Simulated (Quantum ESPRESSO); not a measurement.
# N on fcc sites of Co(0001), stepped through the coverage, part 7 of 10

Aim: how the results for N on fcc sites of Co(0001) change with the coverage.

Quantum ESPRESSO 7.5; plane-wave DFT, PBE, GBRV ultrasoft pseudopotentials.

So far. Step 7 (Relaxation with pw.x, 0.1667 ML): The relaxation lowers the energy by 35 meV an atom. On the free atoms the largest force ends at 0.037 eV/Å. Step 8 (Ground state, 0.1667 ML): Inside the slab this potential holds the local part of the pseudopotentials, which can be repulsive at the nuclei; only its value in the vacuum has a meaning of its own.

**9. Relaxing the ions, 0.75 ML**

System of this step: Co(0001), 3 layers, 4 sites a cell, 3 N on fcc sites. The cell holds 15 atoms: 12 Co and 3 N. Cell: a = 4.981 Å, b = 4.981 Å, c = 19.220 Å, α = 90.0°, β = 90.0°, γ = 60.0°. It derives from Co. Vacuum lies along c.

Input file m6.relax.in:

```
&control
  prefix = 'm6.relax'
  outdir = './out'
  pseudo_dir = './pseudo'
  nstep = 70
  forc_conv_thr = 0.0015
  calculation = 'relax'
/
&system
  ibrav = 0
  nat = 15
  ntyp = 2
  ecutwfc = 40
  ecutrho = 200
  occupations = 'smearing'
  smearing = 'mv'
  degauss = 0.02
  nspin = 2
  starting_magnetization(1) = 0.28
/
&electrons
  conv_thr = 1e-07
  mixing_beta = 0.3
  electron_maxstep = 120
  mixing_mode = 'local-TF'
/
&ions
/
ATOMIC_SPECIES
  Co  58.9332  co_pbe_v1.2.uspp.F.UPF
  N   14.0070  n_pbe_v1.2.uspp.F.UPF
CELL_PARAMETERS angstrom
  4.98149698400000 0.00000000000000 0.00000000000000
  2.49074849200000 4.31410293701956 0.00000000000000
  0.00000000000000 0.00000000000000 19.22005779648325
ATOMIC_POSITIONS crystal
  Co  0.833333333300 0.333333333300 0.360718550372 0 0 0
  Co  0.333333333300 0.833333333300 0.360718550372 0 0 0
  Co  0.333333333300 0.333333333300 0.360718550372 0 0 0
  Co  0.833333333300 0.833333333300 0.360718550372 0 0 0
  Co  0.166666666700 0.666666666700 0.465616020132 0 0 0
  Co  0.666666666700 0.166666666700 0.465616020132 0 0 0
  Co  0.666666666700 0.666666666700 0.465616020132 0 0 0
  Co  0.166666666700 0.166666666700 0.465616020132 0 0 0
  Co  0.833333333300 0.333333333300 0.570513489893
  Co  0.333333333300 0.833333333300 0.570513489893
  Co  0.333333333300 0.333333333300 0.570513489893
  Co  0.833333333300 0.833333333300 0.570513489893
  N   0.000000000000 0.500000000000 0.639281449628
  N   0.500000000000 0.000000000000 0.639281449628
  N   0.500000000000 0.500000000000 0.639281449628
K_POINTS automatic
  5 5 1 0 0 0
```

Launch:

```sh
OMP_NUM_THREADS=1 mpirun -n 8 pw.x -nk 2 -in m6.relax.in > m6.relax.out
```

What it wrote:

```text
[banner, memory and clock lines left out]
Program PWSCF v.7.5 starts
[...]
Message from routine setup:
[...]
number of electrons       =       219.00
     number of Kohn-Sham states=          132
     kinetic-energy cutoff     =      40.0000  Ry
     charge density cutoff     =     200.0000  Ry
[...]
number of k points=     5  Marzari-Vanderbilt smearing, width (Ry)=  0.0200
[...]
Dense  grid:   133027 G-vectors     FFT dimensions: (  45,  45, 180)
[...]
negative rho (up, down):  1.528E-04 9.261E-05
     Starting wfcs are  168 randomized atomic wfcs
[...]
negative rho (up, down):  1.114E-01 1.219E-01
[...]
estimated scf accuracy    <     490.08325013 Ry
     total magnetization       =    15.62 Bohr mag/cell
     absolute magnetization    =    17.73 Bohr mag/cell
[...]
negative rho (up, down):  1.111E-01 1.190E-01
[...]
estimated scf accuracy    <      61.52181912 Ry
     total magnetization       =    22.68 Bohr mag/cell
     absolute magnetization    =    25.55 Bohr mag/cell
[...]
negative rho (up, down):  8.659E-02 8.724E-02
[...]
estimated scf accuracy    <      15.80183618 Ry
     total magnetization       =    21.04 Bohr mag/cell
     absolute magnetization    =    24.44 Bohr mag/cell
[...]
negative rho (up, down):  7.154E-02 7.183E-02
[...]
estimated scf accuracy    <       1.65681201 Ry
     total magnetization       =    19.69 Bohr mag/cell
     absolute magnetization    =    22.93 Bohr mag/cell
[...]
negative rho (up, down):  5.004E-02 4.983E-02
[...]
estimated scf accuracy    <       0.86705317 Ry
     total magnetization       =    19.93 Bohr mag/cell
     absolute magnetization    =    22.71 Bohr mag/cell
[...]
negative rho (up, down):  3.372E-02 3.362E-02
[...]
estimated scf accuracy    <       0.88226240 Ry
     total magnetization       =    19.35 Bohr mag/cell
     absolute magnetization    =    22.58 Bohr mag/cell
[...]
negative rho (up, down):  1.744E-02 1.762E-02
[...]
estimated scf accuracy    <       0.27748435 Ry
     total magnetization       =    18.63 Bohr mag/cell
     absolute magnetization    =    21.77 Bohr mag/cell
[...]
negative rho (up, down):  1.113E-02 1.129E-02
[...]
estimated scf accuracy    <       0.08833302 Ry
     total magnetization       =    17.78 Bohr mag/cell
     absolute magnetization    =    20.76 Bohr mag/cell
[...]
negative rho (up, down):  3.561E-04 3.730E-04
[...]
estimated scf accuracy    <       0.06331862 Ry
     total magnetization       =    17.64 Bohr mag/cell
     absolute magnetization    =    20.53 Bohr mag/cell
[...]
negative rho (up, down):  3.589E-06 7.807E-07
[...]
estimated scf accuracy    <       0.05821423 Ry
     total magnetization       =    17.39 Bohr mag/cell
     absolute magnetization    =    20.11 Bohr mag/cell
[...]
negative rho (up, down):  7.106E-06 2.266E-06
[...]
estimated scf accuracy    <       0.01964163 Ry
     total magnetization       =    17.08 Bohr mag/cell
     absolute magnetization    =    19.63 Bohr mag/cell
[...]
negative rho (up, down):  2.397E-04 1.214E-04
[...]
estimated scf accuracy    <       0.00878660 Ry
     total magnetization       =    17.01 Bohr mag/cell
     absolute magnetization    =    19.57 Bohr mag/cell
[...]
negative rho (up, down):  5.468E-04 2.940E-04
[...]
estimated scf accuracy    <       0.00847790 Ry
     total magnetization       =    16.90 Bohr mag/cell
     absolute magnetization    =    19.44 Bohr mag/cell
[...]
negative rho (up, down):  4.214E-03 3.747E-03
[...]
estimated scf accuracy    <       0.00606107 Ry
     total magnetization       =    16.87 Bohr mag/cell
     absolute magnetization    =    19.37 Bohr mag/cell
[...]
negative rho (up, down):  5.448E-03 4.774E-03
[...]
estimated scf accuracy    <       0.00392777 Ry
     total magnetization       =    16.78 Bohr mag/cell
     absolute magnetization    =    19.25 Bohr mag/cell
[...]
negative rho (up, down):  2.541E-03 2.312E-03
[...]
estimated scf accuracy    <       0.00319817 Ry
     total magnetization       =    16.75 Bohr mag/cell
     absolute magnetization    =    19.21 Bohr mag/cell
[...]
negative rho (up, down):  2.616E-03 2.619E-03
[...]
estimated scf accuracy    <       0.00196303 Ry
     total magnetization       =    16.86 Bohr mag/cell
     absolute magnetization    =    19.34 Bohr mag/cell
[...]
negative rho (up, down):  2.402E-03 2.431E-03
[...]
estimated scf accuracy    <       0.00125689 Ry
     total magnetization       =    16.91 Bohr mag/cell
     absolute magnetization    =    19.40 Bohr mag/cell
[...]
negative rho (up, down):  8.892E-04 8.465E-04
[...]
estimated scf accuracy    <       0.00108927 Ry
     total magnetization       =    16.92 Bohr mag/cell
     absolute magnetization    =    19.42 Bohr mag/cell
[...]
negative rho (up, down):  1.013E-03 1.021E-03
[...]
estimated scf accuracy    <       0.00046530 Ry
     total magnetization       =    16.93 Bohr mag/cell
     absolute magnetization    =    19.46 Bohr mag/cell
[...]
negative rho (up, down):  6.190E-04 5.875E-04
[...]
estimated scf accuracy    <       0.00015754 Ry
     total magnetization       =    16.96 Bohr mag/cell
     absolute magnetization    =    19.52 Bohr mag/cell
[...]
negative rho (up, down):  8.967E-04 9.026E-04
[...]
estimated scf accuracy    <       0.00003513 Ry
     total magnetization       =    16.96 Bohr mag/cell
     absolute magnetization    =    19.51 Bohr mag/cell
[...]
negative rho (up, down):  6.062E-04 6.140E-04
[...]
estimated scf accuracy    <       0.00001831 Ry
     total magnetization       =    16.97 Bohr mag/cell
     absolute magnetization    =    19.52 Bohr mag/cell
[...]
negative rho (up, down):  4.431E-04 4.522E-04
[...]
estimated scf accuracy    <       0.00000989 Ry
     total magnetization       =    16.98 Bohr mag/cell
     absolute magnetization    =    19.54 Bohr mag/cell
[...]
negative rho (up, down):  4.901E-04 4.996E-04
[...]
estimated scf accuracy    <       0.00000602 Ry
     total magnetization       =    16.99 Bohr mag/cell
     absolute magnetization    =    19.55 Bohr mag/cell
[...]
negative rho (up, down):  3.393E-04 3.466E-04
[...]
estimated scf accuracy    <       0.00000252 Ry
     total magnetization       =    16.99 Bohr mag/cell
     absolute magnetization    =    19.56 Bohr mag/cell
[...]
negative rho (up, down):  2.501E-04 2.543E-04
[...]
negative rho (up, down):  2.805E-03 2.793E-03
[...]
estimated scf accuracy    <       0.00008310 Ry
     total magnetization       =    15.30 Bohr mag/cell
     absolute magnetization    =    17.27 Bohr mag/cell
[...]
negative rho (up, down):  2.392E-03 2.373E-03
[...]
estimated scf accuracy    <       0.00005692 Ry
     total magnetization       =    15.28 Bohr mag/cell
     absolute magnetization    =    17.25 Bohr mag/cell
[...]
negative rho (up, down):  1.670E-03 1.641E-03
[...]
estimated scf accuracy    <       0.00005457 Ry
     total magnetization       =    15.27 Bohr mag/cell
     absolute magnetization    =    17.23 Bohr mag/cell
[...]
negative rho (up, down):  1.165E-03 1.127E-03
[...]
estimated scf accuracy    <       0.00002837 Ry
     total magnetization       =    15.27 Bohr mag/cell
     absolute magnetization    =    17.22 Bohr mag/cell
[...]
negative rho (up, down):  7.556E-04 7.142E-04
[...]
estimated scf accuracy    <       0.00001391 Ry
     total magnetization       =    15.25 Bohr mag/cell
     absolute magnetization    =    17.20 Bohr mag/cell
[...]
negative rho (up, down):  5.461E-04 5.080E-04
[...]
estimated scf accuracy    <       0.00000504 Ry
     total magnetization       =    15.25 Bohr mag/cell
     absolute magnetization    =    17.19 Bohr mag/cell
[...]
negative rho (up, down):  2.823E-04 2.496E-04
[...]
estimated scf accuracy    <       0.00000278 Ry
     total magnetization       =    15.25 Bohr mag/cell
     absolute magnetization    =    17.20 Bohr mag/cell
[...]
negative rho (up, down):  2.540E-04 2.238E-04
[...]
estimated scf accuracy    <       0.00000106 Ry
     total magnetization       =    15.25 Bohr mag/cell
     absolute magnetization    =    17.20 Bohr mag/cell
[...]
negative rho (up, down):  2.010E-04 1.759E-04
[...]
estimated scf accuracy    <       0.00000084 Ry
     total magnetization       =    15.25 Bohr mag/cell
     absolute magnetization    =    17.20 Bohr mag/cell
[...]
negative rho (up, down):  2.071E-04 1.813E-04
[...]
estimated scf accuracy    <       0.00000025 Ry
     total magnetization       =    15.25 Bohr mag/cell
     absolute magnetization    =    17.20 Bohr mag/cell
[...]
negative rho (up, down):  2.090E-04 1.857E-04
[...]
estimated scf accuracy    <       0.00000013 Ry
     total magnetization       =    15.25 Bohr mag/cell
     absolute magnetization    =    17.20 Bohr mag/cell
[...]
negative rho (up, down):  2.199E-04 1.963E-04
[...]
the Fermi energy is     2.6103 ev
!    total energy              =   -3641.72462576 Ry
     estimated scf accuracy    <       0.00000005 Ry
     smearing contrib. (-TS)   =       0.00917561 Ry
     internal energy E=F+TS    =   -3641.73380137 Ry
[...]
one-electron contribution =  -23050.72971533 Ry
     hartree contribution      =   11544.00652459 Ry
     xc contribution           =    -407.45967051 Ry
     ewald contribution        =    8272.44905988 Ry
     total magnetization       =    15.25 Bohr mag/cell
     absolute magnetization    =    17.20 Bohr mag/cell
     convergence has been achieved in  22 iterations
     negative rho (up, down):  2.199E-04 1.963E-04
[...]
Total force =     0.049973     Total SCF correction =     0.001076
[...]
negative rho (up, down):  2.950E-04 2.565E-04
[...]
negative rho (up, down):  4.589E-04 4.380E-04
[...]
estimated scf accuracy    <       0.21473988 Ry
     total magnetization       =    15.54 Bohr mag/cell
     absolute magnetization    =    17.40 Bohr mag/cell
[...]
negative rho (up, down):  4.607E-04 4.460E-04
[...]
estimated scf accuracy    <       0.01829300 Ry
     total magnetization       =    15.19 Bohr mag/cell
     absolute magnetization    =    17.13 Bohr mag/cell
[...]
negative rho (up, down):  4.788E-04 4.686E-04
[...]
estimated scf accuracy    <       0.02097957 Ry
     total magnetization       =    15.26 Bohr mag/cell
     absolute magnetization    =    17.18 Bohr mag/cell
[...]
negative rho (up, down):  5.189E-04 5.089E-04
[...]
estimated scf accuracy    <       0.00363867 Ry
     total magnetization       =    15.20 Bohr mag/cell
     absolute magnetization    =    17.14 Bohr mag/cell
[...]
negative rho (up, down):  5.641E-04 5.456E-04
[...]
estimated scf accuracy    <       0.00086904 Ry
     total magnetization       =    15.17 Bohr mag/cell
     absolute magnetization    =    17.10 Bohr mag/cell
[...]
negative rho (up, down):  5.707E-04 5.464E-04
[...]
estimated scf accuracy    <       0.00013573 Ry
     total magnetization       =    15.15 Bohr mag/cell
     absolute magnetization    =    17.08 Bohr mag/cell
[...]
negative rho (up, down):  5.582E-04 5.337E-04
[...]
estimated scf accuracy    <       0.00006320 Ry
     total magnetization       =    15.12 Bohr mag/cell
     absolute magnetization    =    17.06 Bohr mag/cell
[...]
negative rho (up, down):  4.765E-04 4.535E-04
[...]
estimated scf accuracy    <       0.00002274 Ry
     total magnetization  
[...]
absolute magnetization    =    17.00 Bohr mag/cell
[...]
negative rho (up, down):  1.977E-04 1.802E-04
[...]
estimated scf accuracy    <       0.00000166 Ry
     total magnetization       =    15.12 Bohr mag/cell
     absolute magnetization    =    17.00 Bohr mag/cell
[...]
negative rho (up, down):  2.001E-04 1.832E-04
[...]
estimated scf accuracy    <       0.00000184 Ry
     total magnetization       =    15.12 Bohr mag/cell
     absolute magnetization    =    17.00 Bohr mag/cell
[...]
negative rho (up, down):  2.032E-04 1.862E-04
[...]
estimated scf accuracy    <       0.00000091 Ry
     total magnetization       =    15.12 Bohr mag/cell
     absolute magnetization    =    17.00 Bohr mag/cell
[...]
negative rho (up, down):  2.061E-04 1.891E-04
[...]
estimated scf accuracy    <       0.00000035 Ry
     total magnetization       =    15.12 Bohr mag/cell
     absolute magnetization    =    17.00 Bohr mag/cell
[...]
negative rho (up, down):  2.083E-04 1.911E-04
[...]
estimated scf accuracy    <       0.00000023 Ry
     total magnetization       =    15.12 Bohr mag/cell
     absolute magnetization    =    17.00 Bohr mag/cell
[...]
negative rho (up, down):  2.148E-04 1.972E-04
[...]
estimated scf accuracy    <       0.00000019 Ry
     total magnetization       =    15.12 Bohr mag/cell
     absolute magnetization    =    17.00 Bohr mag/cell
[...]
negative rho (up, down):  2.151E-04 1.973E-04
[...]
estimated scf accuracy    <       0.00000003 Ry
     total magnetization       =    15.11 Bohr mag/cell
     absolute magnetization    =    17.00 Bohr mag/cell
[...]
negative rho (up, down):  2.165E-04 1.986E-04
[...]
estimated scf accuracy    <       0.00000001 Ry
     total magnetization       =    15.11 Bohr mag/cell
     absolute magnetization    =    17.00 Bohr mag/cell
[...]
negative rho (up, down):  2.172E-04 1.992E-04
[...]
estimated scf accuracy    <          9.7E-09 Ry
     total magnetization       =    15.11 Bohr mag/cell
     absolute magnetization    =    17.00 Bohr mag/cell
[...]
negative rho (up, down):  2.174E-04 1.995E-04
[...]
estimated scf accuracy    <          7.2E-09 Ry
     total magnetization       =    15.11 Bohr mag/cell
     absolute magnetization    =    17.00 Bohr mag/cell
[...]
negative rho (up, down):  2.175E-04 1.996E-04
[...]
estimated scf accuracy    <          4.4E-09 Ry
     total magnetization       =    15.11 Bohr mag/cell
     absolute magnetization    =    17.00 Bohr mag/cell
[...]
negative rho (up, down):  2.158E-04 1.978E-04
[...]
the Fermi energy is     2.6556 ev
!    total energy              =   -3641.73065400 Ry
     estimated scf accuracy    <          1.3E-09 Ry
     smearing contrib. (-TS)   =       0.01061130 Ry
     internal energy E=F+TS    =   -3641.74126530 Ry
[...]
```

Elapsed: 37 min, on 8 MPI ranks of Arm Neoverse N1, shared host; peak memory 1.4 GiB.

Relaxation path:

| step | energy less that of the first step (eV) | largest force (eV/Å) |
| --- | --- | --- |
| 1 | 0.0000 | 3.3915 |
| 2 | -1.1158 | 2.0289 |
| 3 | -1.6546 | 0.6586 |
| 4 | -1.6924 | 0.5190 |
| 5 | -1.7208 | 0.4551 |
| 6 | -1.7283 | 0.3590 |
| 7 | -1.7326 | 0.2254 |
| 8 | -1.7366 | 0.1467 |
| 9 | -1.7404 | 0.0880 |
| 10 | -1.7412 | 0.0457 |
| 11 | -1.7414 | 0.0067 |

The atoms that moved most (Å):

| atom | dx | dy | dz | length |
| --- | --- | --- | --- | --- |
| N15 | -0.002 | -0.001 | -0.177 | 0.177 |
| N13 | 0.002 | -0.001 | -0.177 | 0.177 |
| N14 | 0.000 | 0.003 | -0.177 | 0.177 |
| Co12 | 0.007 | 0.004 | 0.169 | 0.169 |
| Co10 | -0.007 | 0.004 | 0.169 | 0.169 |
| Co9 | 0.000 | -0.008 | 0.169 | 0.169 |
| Co11 | 0.000 | 0.000 | 0.068 | 0.068 |

The relaxation lowers the energy by 116 meV an atom. On the free atoms the largest force ends at 0.007 eV/Å.

Read from the output:

| Quantity | Value |
| --- | --- |
| free energy | -49548.2745 eV |
| Fermi energy | 2.656 eV |
| magnetization | 15.08 μB |
| absolute magnetization | 16.96 μB |

(Continued in part 8 of 10.)

[Logs are printed without paths, hosts, clocks, repeated set-up lines and the standing remarks that a program may print on its own settings, such as how far it seeks lower states.]

[Hosts, paths, dates, database ids (printed as entryN), source tags and the programs' standing remarks are cut or masked in the printed files.]

[Maps of the electrostatic potential energy from the unnamed code leave out the sawtooth potential of an applied field or a dipole correction, so their vacuum need not be flat; planar profiles and work functions include it.]
